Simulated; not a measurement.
# CaO: from a guess to a relaxed structure

Aim: relax a trial structure of CaO and see where it ends, then test the end with a random kick.

Computed with an electronic-structure code (DFT PBE, scalar-relativistic, plane waves, PAW, unless a step's input says otherwise).

### Step 1. Starting point

The structure is tetragonal, space group P4_2/nmc (No. 137). Conventional cell: a = 6.485 Å, b = 6.485 Å, c = 5.581 Å, α = 90.00°, β = 90.00°, γ = 90.00°. Ca (site symmetry m) is surrounded by 5 O at 2.31 to 2.32 Å. O (site symmetry m) is surrounded by 5 Ca at 2.31 to 2.32 Å.

Structure file:

```cif
data_structure
_symmetry_space_group_name_H-M 'P4_2/nmc:1'
_symmetry_Int_Tables_number 137
_cell_length_a 6.4848
_cell_length_b 6.4848
_cell_length_c 5.5808
_cell_angle_alpha 90.000
_cell_angle_beta 90.000
_cell_angle_gamma 90.000
_cell_volume 234.69
loop_
_atom_site_label
_atom_site_type_symbol
_atom_site_symmetry_multiplicity
_atom_site_Wyckoff_symbol
_atom_site_fract_x
_atom_site_fract_y
_atom_site_fract_z
_atom_site_occupancy
Ca1 Ca 8 g 0.50000 0.75197 0.79271 1
O1 O 8 g 0.00000 0.74803 0.29271 1
```

Recipe of the guess: 5-connected net, two elements alternating (P4_2/nmc, No. 137). Its size is a rough estimate.

### Step 2. The guess as it stands, on a coarse mesh

input.yaml

```yaml
crystal:
  lattice:
    - [6.48475207, 0.0, 0.0]
    - [0.0, 6.48475207, 0.0]
    - [0.0, 0.0, 5.5808307]
  atoms:
    - { symbol: Ca, position: [0.5, 0.7519741, 0.79270727] }
    - { symbol: Ca, position: [0.7480259, 0.0, 0.29270727] }
    - { symbol: Ca, position: [0.0, 0.7480259, 0.70729273] }
    - { symbol: Ca, position: [0.7519741, 0.5, 0.20729273] }
    - { symbol: Ca, position: [0.5, 0.2480259, 0.79270727] }
    - { symbol: Ca, position: [0.2519741, 0.0, 0.29270727] }
    - { symbol: Ca, position: [0.0, 0.2519741, 0.70729273] }
    - { symbol: Ca, position: [0.2480259, 0.5, 0.20729273] }
    - { symbol: O, position: [0.0, 0.7480259, 0.29270727] }
    - { symbol: O, position: [0.7519741, 0.5, 0.79270727] }
    - { symbol: O, position: [0.5, 0.7519741, 0.20729273] }
    - { symbol: O, position: [0.7480259, 0.0, 0.70729273] }
    - { symbol: O, position: [0.0, 0.2519741, 0.29270727] }
    - { symbol: O, position: [0.2480259, 0.5, 0.79270727] }
    - { symbol: O, position: [0.5, 0.2480259, 0.20729273] }
    - { symbol: O, position: [0.2519741, 0.0, 0.70729273] }
basis:
  ecutwfc: 420
kpoints:
  mp_grid: { grid: [4, 4, 4] }
hamiltonian:
  xc: pbe
scf:
  occupations: { method: gaussian, width: 0.1 }
  lower_state_search: "off"
output:
  forces: true
  stress: true
  eigenvalues: true
```

Started as:

```console
dft run input.yaml --threads 1 --pin off --max-ram 2560MiB --backend cpu --events-out ev --progress --plain --runs-dir out
```

Further runs follow: a loose first relaxation; final relaxation; reference for the kick test; kicked and relaxed without symmetry.

Before running it: what results should come out? Wanted: conventional cell; volume; energy over the elements; gap on the mesh.

As calculated:

| quantity | value |
| --- | --- |
| symmetry at the end (tolerance 0.02 Å) | space group Fm-3m (No. 225) |
| conventional cell | a = 4.831 Å, b = 4.831 Å, c = 4.831 Å, α = 90.00°, β = 90.00°, γ = 90.00° |
| volume | 14.09 Å³/atom |
| energy over the elements (uncorrected; H, N, O, F and Cl as molecules) | -2.95 eV/atom |
| gap on the mesh | 3.66 eV |

What this shows: The symmetry goes from space group P4_2/nmc (No. 137) to space group Fm-3m (No. 225), and the volume per atom shrinks by 3.9 % from the first guess. It lies below the elements, which doesn't yet make it stable: competing phases were not computed in this session. It survived the kick, though modes of other wave vectors, which need another repeat, weren't probed. Against the measured lattice constant a of CaO, 4.8105 Å (a printed reference work, textbook), the calculated 4.831 Å is off by +0.4 %. That is the cell relaxed with PBE. The calculation is for a static lattice.

**Sources of the measured values.**

From a printed reference work, textbook, for a bulk crystal of CaO: lattice constant a 4.8105 Å.

Wall-clock times, where recorded: PBE single point (2 runs, 4 to 16 atoms), 2 to 18 s each; PBE cell relaxation (3 runs, 2 to 16 atoms), 1.8 s to 3.5 min each. They ran on one thread of Intel Xeon at 2.7 GHz. This isn't a like-for-like benchmark. The hosts were shared, and the program was a development build.
